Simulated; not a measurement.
# Two states of NbP

```xyz
4
Lattice="2.5842 2.5842 0.0000 -2.5842 2.5842 0.0000 0.0000 0.0000 5.1683" Properties=species:S:1:pos:R:3 pbc="T T T"
Nb    0.0000    0.0000    0.0000
Nb    0.0000    2.5842    2.5842
P     0.0000    0.0000    2.5842
P     0.0000    2.5842    0.0000
```

The numbers come from plane-wave PAW DFT: r2SCAN, with U_eff = 1.81 eV on Nb d (all-electron-ortho-atomic projectors), 500 eV, 7×7×5 Γ-centred k points, fermi-dirac occupations (width 0.1 eV). Nothing was relaxed.

State A: Nb1 down, Nb2 up (collinear spin). State B: no moments (collinear spin).

Task: Compare the two self-consistent states.

Result: State A is lower by 50.6 meV an atom at zero smearing; in free energy at this smearing B lies +46.6 meV an atom from A.

```json
{"state": "A", "free energy (meV/atom)": "0.0", "largest moment in a small sphere (μB)": "0.75", "net moment (μB/cell)": "0.00", "gap on mesh (eV)": "metal", "pressure (GPa)": "-2.8", "largest force (eV/Å)": "0.00"}
{"state": "B", "free energy (meV/atom)": "46.6", "largest moment in a small sphere (μB)": "0.00", "net moment (μB/cell)": "0.00", "gap on mesh (eV)": "metal", "pressure (GPa)": "-8.4", "largest force (eV/Å)": "0.00"}
```

Origin: a known structure type with other elements, at an estimated volume, so it need not be a known compound.

Of two timed runs behind this (inputs of 4 atoms), the shorter took 1.7 min of wall time and the longer 4.9 min, on one thread (processor not recorded). The program was a development build.
